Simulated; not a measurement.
Relaxed sheet of GaPH2 (a trial structure of the chair type):

```
Ga P H
1.0
     3.87787    0.00000    0.00000
    -1.93893    3.35833    0.00000
     0.00000    0.00000   32.00000
Ga P H
1 1 2
Direct
  0.33333 0.66667 0.51235
  0.66667 0.33333 0.48789
  0.33333 0.66667 0.56099
  0.66667 0.33333 0.44346
```

All numbers below come from DFT PBE+D3(BJ), scalar-relativistic, plane waves, PAW. Plane waves to 420 eV, a k mesh through Γ of 9×9×1 on the computed 4-atom cell and Gaussian smearing (0.02 eV); no spin polarisation. The sheet is isolated along c (Coulomb cut-off).

Atoms relax at each strain; stress is positive in compression. Unstrained: gap 2.49 eV, thickness 3.761 Å.

(1) How does it respond to biaxial strain of -4, -2, +2, +4, +7 %?

An odd mesh misses points on the zone edge, so a gap read on it can be too wide.

Results:

(1)
```tsv
strain (%)	ΔE (meV/cell)	σxx (N/m)	σyy (N/m)	gap	thickness (Å)
-4	85.1	2.83	2.83	2.97 eV	3.823
-2	20.5	1.31	1.31	2.74 eV	3.791
+2	18.8	-1.11	-1.11	2.24 eV	3.734
+4	71.9	-2.03	-2.03	2.00 eV	3.711
+7	205.5	-3.10	-3.10	1.67 eV	3.680
```

Wall time of the runs with 4 atoms in the input, where recorded: PBE+D3(BJ) cell relaxation, 36 s; PBE+D3(BJ) relaxation (5 runs), 31 to 52 s each. They ran on one thread (processor not recorded). Each time covers all that its run computed. The program was a development build.
